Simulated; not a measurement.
Theory: DFT PBE, scalar-relativistic, plane waves, PAW. All cells share a 420 eV cutoff and Γ-centred k meshes spaced at most about 0.3 Å⁻¹ (about 0.25 or finer for metals, 2π included). No spin polarisation.

These are static total energies at zero pressure.

Two relaxed structures of Ge5P:

A.

```xyz
6
Lattice="5.1341 0.0000 0.0000 -2.5670 4.4462 0.0000 0.0000 0.0000 4.8883" Properties=species:S:1:pos:R:3 pbc="T T T"
Ge    3.4727    0.0000    0.0000
Ge   -1.7363    3.0074    0.0000
Ge    0.8307    1.4388    0.0000
Ge    0.0000    2.9642    2.4441
Ge    2.5670    1.4821    2.4441
P     0.0000    0.0000    2.4441
```

B.

```xyz
6
Lattice="-3.6530 3.6530 2.6006 3.6530 -3.6530 2.6006 3.6530 3.6530 -2.6006" Properties=species:S:1:pos:R:3 pbc="T T T"
Ge    1.8753    1.8753    2.6006
Ge    1.7776    1.7776    0.0000
Ge   -1.8753    1.8753    2.6006
Ge    1.8753   -1.8753    2.6006
Ge    0.0000    0.0000    2.6006
P     0.0000    0.0000    0.0000
```

Question: Which is lower in energy, and by how much?

Answer: A is lower, by 87 meV/atom. A has Ge and P ordered on hcp sites, space group P-62m (No. 189), 18.6 Å³/atom and no gap on its mesh; B has space group I4/mmm (No. 139), 23.1 Å³/atom and no gap. Counting Ge atoms around P (those within 1.25 times the shortest such distance or 1.15 times the sum of covalent radii, 1.27 where that leaves under three; the shortest distance is added where it exceeds 1.18 times the sum of covalent radii), A has P 12 from 3.0 Å and B has P 6. B holds Ge–Ge bonds in all directions (shortest 2.60 Å); in A the shortest Ge–Ge distance is 2.88 Å, near bonding range too. The denser one is the lower, and pressure would at first widen the difference. Even the lower one lies +0.38 eV/atom against the reference forms of the elements (uncorrected), so neither is stable at this level. Both come from invented guesses. The lowest form computed isn't among them: it has space group P-6m2 (No. 187), 20.2 Å³/atom and lies 113 meV/atom below the best shown.

Cells relaxed within their symmetry can be saddle points. Some candidate types were left out of the draw beforehand, so a known form may be missing.
